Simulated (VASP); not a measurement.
Runs of VASP 6.6.1 on GePd. It takes space group Pm-3m (No. 221, cubic). Conventional cell: a = 3.172 Å, b = 3.172 Å, c = 3.172 Å, α = 90.00°, β = 90.00°, γ = 90.00°. Ge (site symmetry m-3m) is surrounded by 8 Pd at 2.75 Å. Pd (site symmetry m-3m) has 8 Ge at 2.75 Å as nearest neighbours. The cell was built by a generator and needn't be a form met in nature.

| task | level | U | cell | k mesh | cutoff (eV) | smearing | gap on the mesh (eV) | pressure (GPa) | V0 of scaled cells (Å³/atom) | B0 (GPa) |
| --- | --- | --- | --- | --- | --- | --- | --- | --- | --- | --- |
| single point | PBE+U | Pd d U = 2 eV | as given | 8 × 8 × 8 | 520 | fermi-dirac 0.05 eV | none | (b) | - | - |
| equation of state | r2SCAN | - | as given | 8 × 8 × 8 | 520 | fermi-dirac 0.05 eV | - | - | 15.55 | 138 |
| relaxation of cell and atoms | r2SCAN+D3(BJ) | - | relaxed | 8 × 8 × 8 | 600 | gaussian 0.05 eV | none | 0.0 | - | - |
| single point | PBE+U | Pd d U = 5 eV | as given | 8 × 8 × 8 | 520 | fermi-dirac 0.05 eV | none | -4.5 | - | - |
| single point | r2SCAN | - | as given | 8 × 8 × 8 | 520 | fermi-dirac 0.05 eV | none | (a) | - | - |
| single point | PBE+U | Pd d U = 8 eV | as given | 8 × 8 × 8 | 520 | fermi-dirac 0.05 eV | none | -8.9 | - | - |
| equation of state | PBE | - | as given | 8 × 8 × 8 | 520 | fermi-dirac 0.05 eV | - | - | 16.01 | 124 |

Alike in all rows: potentials or basis VASP PAW PBE potentials, release 64 (Ge_d, Pd); no spin polarisation.

Question: Estimate the missing entries.

Answer: (a) -3.3; (b) -1.6.

Caveats: U without spin polarisation on a metal has little footing (some runs); the U is typed as a test and isn't derived for this compound (some runs); the PAW data sets were made with another functional, which shifts forces and pressure a little (some runs); pairwise dispersion overbinds metals, which lowers pressure and volume (some runs).

A k mesh can miss the band edges, and the runs leave out spin-orbit coupling on Ge, Pd.

A gap of «none» marks a metal or a gap under the smearing width.

Not every run made on this cell is shown here.

Wall times with 2 atoms in the input: PBE+U single point (3 runs), 6.7 to 7 s each; r2SCAN single point, 38 s; PBE equation of state, 2.4 min; r2SCAN+D3(BJ) cell relaxation, 3.6 min; r2SCAN equation of state, 5.1 min. They ran on one MPI rank of Intel Xeon Platinum 8175M (Skylake/Cascade Lake) or Intel Xeon Platinum 8488C (Sapphire Rapids). Launch command: `mpirun -np 1 vasp_std > vasp.out`. This isn't a like-for-like benchmark. The hosts were shared, so the times are rough.
